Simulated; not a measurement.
The calculation used DFT PBE, scalar-relativistic, plane waves, PAW. All cells share a 420 eV cutoff and Γ-centred k meshes spaced at most about 0.3 Å⁻¹ (about 0.25 or finer for metals, 2π included). No spin polarisation.

Formation energies are uncorrected and refer to the elements' standard structures at the same level (O₂ as a molecule).

Temperature and zero-point effects are left out. Only the structures computed here compete, so a lower one can exist. Weakly bound directions are ill-defined at this level, which has no dispersion term. These runs have no spin–orbit coupling, which can matter for Sb.

A search for Sb2O gave 7 distinct relaxed structures. Coordination counts O atoms around Sb (those within 1.25 times the shortest such distance or 1.15 times the sum of covalent radii, 1.27 where that leaves under three; the shortest distance is added where it exceeds 1.18 times the sum of covalent radii). Cells relaxed within their symmetry can be saddle points.

Question: Which structure of Sb2O came out lowest?

Answer: The one with space group P4_2/mnm (No. 136), reached from: Zr2N type (P4_2/mnm). It has a = 6.562 Å, c = 3.120 Å, 22.4 Å³/atom, no gap on the mesh. Sb has 1 O at 2.04 Å; around O lie 2 Sb at 2.04 Å. Its energy over the elements is −0.21 eV/atom. A negative formation energy is needed for stability but isn't enough: competing phases decide. An observed structure of this formula, if there is one, may be missing.

```cif
data_structure
_symmetry_space_group_name_H-M 'P4_2/mnm'
_symmetry_Int_Tables_number 136
_cell_length_a 6.5620
_cell_length_b 6.5620
_cell_length_c 3.1201
_cell_angle_alpha 90.000
_cell_angle_beta 90.000
_cell_angle_gamma 90.000
_cell_volume 134.35
loop_
_atom_site_label
_atom_site_type_symbol
_atom_site_symmetry_multiplicity
_atom_site_Wyckoff_symbol
_atom_site_fract_x
_atom_site_fract_y
_atom_site_fract_z
_atom_site_occupancy
Sb1 Sb 4 f 0.21988 0.21988 0.00000 1
O1 O 2 a 0.00000 0.00000 0.00000 1
```

Question: How much higher is the I4/mmm structure with 19.5 Å³/atom and coordination Sb 4 from 2.7 Å (reached from: MnAu2 type (I4/mmm))?

Answer: 292 meV/atom. It has no gap on its mesh.

Question: How much higher is the Fm-3m structure with 20.5 Å³/atom and coordination Sb 4 from 2.7 Å (reached from: In2Pt type (Fm-3m))?

Answer: 0.47 eV/atom. It has the anti-fluorite type. It has no gap on its mesh.

Some types were kept out of the candidates beforehand, so the set may lack a known form.
